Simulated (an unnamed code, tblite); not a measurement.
# CdBr2 with GFN2-xTB from a Python script

These are simulated results from tblite 0.8.0, not measurements. The cell was built from a prototype and was relaxed with r2SCAN+rVV10 in plane waves (unnamed code). Not every such cell is a known phase. All runs are without spin polarisation.

It is trigonal, R-3m (No. 166); conventional cell a = 3.982 Å, c = 18.851 Å, 28.76 Å³ an atom. Around Cd lie 6 Br at 2.78 Å; around Br lie 3 Cd at 2.78 Å.

tblite solves periodic systems at the zone centre alone, so the script builds a cluster of 3×3×1 conventional cells (81 atoms), which folds in a coarse mesh of k points.

run.py reads:

```python
import json
from ase import Atoms
from ase.build import make_supercell
from ase.units import Bohr, GPa, Hartree
from tblite.interface import Calculator

atoms = Atoms(['Cd', 'Br', 'Br'],
              cell=[[1.99076207, 1.14936702, 6.28368913], [-1.99076207, 1.14936702, 6.28368913], [0.0, -2.29873404, 6.28368913]],
              scaled_positions=[[0.0, 0.0, 0.0], [0.250272252, 0.250272252, 0.250272252], [0.749727748, 0.749727748, 0.749727748]],
              pbc=True)
cluster = make_supercell(atoms, [[3, -3, 0], [0, 3, -3], [1, 1, 1]])
calc = Calculator('GFN2-xTB', cluster.numbers, cluster.positions / Bohr, lattice=cluster.cell[:] / Bohr, periodic=cluster.pbc)
calc.set('temperature', 0.02 / Hartree)
calc.set('max-iter', 150)
res = calc.singlepoint()
levels = res.get('orbital-energies') * Hartree
nv = round(res.get('orbital-occupations').sum() / 2)
cells = len(cluster) // len(atoms)
out = {'energy_per_cell': res.get('energy') * Hartree / cells, 'homo': levels[nv - 1], 'lumo': levels[nv],
       'stress': (-res.get('virial') * Hartree / cluster.get_volume() / GPa).tolist(), 'charges': res.get('charges')[:len(atoms)].tolist(), 'electrons': 2 * nv / cells}
json.dump(out, open('results.json', 'w'))
for key, value in out.items():
    print(key, value)
```

Command: `python run.py`.

What it printed:

```
------------------------------------------------------------
  cycle        total energy    energy error   density error
------------------------------------------------------------
      1     -230.9149114526  -2.3109154E+02   7.1312645E-01
      2     -240.8115214808  -9.8966100E+00   7.3639436E-01
      3     -241.0030944701  -1.9157299E-01   6.4575579E-01
      4     -241.1179031537  -1.1480868E-01   2.8920748E-02
      5     -241.1226891354  -4.7859817E-03   4.8847528E-02
      6     -241.0119362159   1.1075292E-01   9.9288520E-02
      7     -241.2071207193  -1.9518450E-01   1.7347385E-02
      8     -241.2148154101  -7.6946908E-03   2.4016983E-03
      9     -241.2148393144  -2.3904246E-05   2.7452588E-04
     10     -241.2148398047  -4.9027582E-07   4.6327978E-05
     11     -241.2148399133  -1.0861834E-07   7.5116739E-06
------------------------------------------------------------

energy_per_cell -243.10333791430787
homo -12.394596100782692
lumo -7.404768733442088
stress [[4.713743961599817, -5.518386034387433e-05, 8.609850078654583e-08], [-5.518386034396291e-05, 4.71368015853695, 5.171021969200906e-07], [8.609850083595881e-08, 5.171021969252543e-07, -2.451159355032158]]
charges [0.3577204158906254, -0.17885980145816596, -0.17885961322290342]
electrons 16.0
```

The cycle table is in hartree for the whole cluster, and the lines after it are in eV (the energy for one cell). The printed stress is in GPa and positive in compression, and the pressure is its mean diagonal.

GFN2-xTB gives a gap of 4.99 eV. On the same cell, plane-wave PBE (unnamed code, 8×8×8 k points and the special points) gives a gap of 2.81 eV and r2SCAN a gap of 3.44 eV; on shared hosts these took about 7 and 16 core-seconds on the 3-atom cell. Semilocal gaps usually lie below measured ones. xTB was fitted to molecules, so gaps, charges and pressures of solids can be far off, and the gap also depends on the size of the cluster.

The same script was run on cells scaled at fixed shape and fractional coordinates:

| volume (Å³/atom) | energy (meV/atom) | pressure (GPa, positive in compression) | gap (eV) |
| --- | --- | --- | --- |
| 25.30 | 99.8 | 7.42 | 5.91 |
| 27.03 | 36.4 | 4.52 | 5.44 |
| 28.76 | 0.0 | 2.33 | 4.99 |
| 30.48 | -15.5 | 0.60 | 4.57 |
| 32.21 | -14.5 | -0.68 | 4.19 |

A Birch-Murnaghan fit puts the minimum at 31.21 Å³/atom, 8.5 % above the given cell, with a bulk modulus of 24.8 GPa at fixed shape.

xTB was fitted mostly to molecules, and a small cluster samples few k points, so gaps, pressures and kinks along a curve can be far from a solid's.

Spin-orbit coupling is left out.
